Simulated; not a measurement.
Cu Kα1 powder pattern (kinematic, no thermal factors).
2θ (°) (relative intensity): 36.87 (100), 41.72 (13), 55.36 (12), 65.19 (12), 74.72 (9), 86.36 (9), 86.50 (12), 87.75 (4), 89.43 (4)

The pattern is computed from a structure relaxed with DFT PBE, scalar-relativistic, plane waves, PAW. No spin polarisation. Its elements are C.

Give the structure.

C.
Space group I4_1/amd:1 (No. 141). a = 2.539 Å, b = 2.539 Å, c = 8.653 Å, α = 90.00°, β = 90.00°, γ = 90.00°
| atom | site | symmetry | x | y | z |
| --- | --- | --- | --- | --- | --- |
| C | 8e | 2mm. | 0.0000 | 0.0000 | 0.0862 |

A pattern alone doesn't exclude other cells with like lines; this is the one computed.

The cell was found from a structure generator's guess, not taken from experiment.

Two of the runs behind this (inputs of 4 atoms) took 2.3 min of wall time each, on one thread of Arm Neoverse V1. The hosts were shared, so the times are rough. The program was a development build.
